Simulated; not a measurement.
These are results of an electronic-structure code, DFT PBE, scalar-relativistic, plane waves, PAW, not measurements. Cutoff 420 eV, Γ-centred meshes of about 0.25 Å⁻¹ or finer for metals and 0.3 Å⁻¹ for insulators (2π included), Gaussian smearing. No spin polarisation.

All energies are static (0 K, no zero-point motion).

Compare these two cells of Y₂CdO₄, each relaxed at this level.

A.

Space group P2/m (No. 10). a = 5.545 Å, b = 3.504 Å, c = 5.903 Å, α = 90.00°, β = 103.91°, γ = 90.00°
| atom | site | symmetry | x | y | z |
| --- | --- | --- | --- | --- | --- |
| Y | 1g | 2/m | 0.5000 | 0.0000 | 0.5000 |
| Y | 1e | 2/m | 0.5000 | 0.5000 | 0.0000 |
| Cd | 1a | 2/m | 0.0000 | 0.0000 | 0.0000 |
| O | 2m | m | 0.7112 | 0.0000 | 0.2011 |
| O | 2n | m | 0.2925 | 0.5000 | 0.2791 |

B.

Space group P3m1 (No. 156). a = 3.675 Å, b = 3.675 Å, c = 9.593 Å, α = 90.00°, β = 90.00°, γ = 120.00°
```
atom  site  symmetry       x       y       z
   Y    1c       3m. 0.6667  0.3333  0.3770
   Y    1b       3m. 0.3333  0.6667  0.0263
  Cd    1a       3m. 0.0000  0.0000  0.7120
   O    1b       3m. 0.3333  0.6667  0.7866
   O    1b       3m. 0.3333  0.6667  0.2648
   O    1a       3m. 0.0000  0.0000  0.4793
   O    1a       3m. 0.0000  0.0000  0.0220
```

**Question.** Which would you expect to be lower, and how large is the difference?

**Answer.** B is lower, by 72 meV/atom. A has space group P2/m (No. 10), 15.9 Å³/atom and a gap of 2.34 eV on its mesh; B has space group P3m1 (No. 156), 16.0 Å³/atom and a gap of 1.95 eV. Counting O atoms around Cd and Y (those within 1.25 times the shortest such distance or 1.15 times the sum of covalent radii; a plus sign parts nearer from farther groups; a slash parts the counts of unlike sites), A has Y 6, Cd 2+4 and B has Y 5/6, Cd 4. In A, Y on its first site is surrounded by 6 O at 2.32–2.34 Å, 6 Y at 3.43–3.50 Å and 2 Cd at 3.53 Å; Cd has 2 O at 2.21 Å, 4 O at 2.67 Å, 4 Y at 3.28 Å, 2 Cd at 3.50 Å and 2 Y at 3.53 Å; around O on its first site lie 1 Cd at 2.21 Å and 3 Y at 2.28–2.34 Å; 2 more sites not described. In B, Y on its first site has 6 O at 2.34–2.38 Å; around Cd lie 4 O at 2.23–2.24 Å; O on its first site has 3 Cd at 2.24 Å and 1 Y at 2.30 Å; 4 more sites not described. Both come from trial cells of a structure search.

Kohn–Sham gaps at this level usually fall short of measured ones. With atoms moved at random, A and B came back.

Wall-clock times, where recorded: PBE cell relaxation (2 runs, 7 atoms), 4.5 to 6.3 min each on one thread; PBE phonon run, 42 min on 3 threads. They ran on Intel Xeon at 2.5 GHz (Skylake/Cascade Lake). Launch command of the longest: `dft run input.yaml --threads 3 --pin off --max-ram 7680MiB --backend cpu --events-out ev --progress --plain --runs-dir out`. Each time covers all that its run computed. The hosts were shared, so the times are rough. The program was a development build.
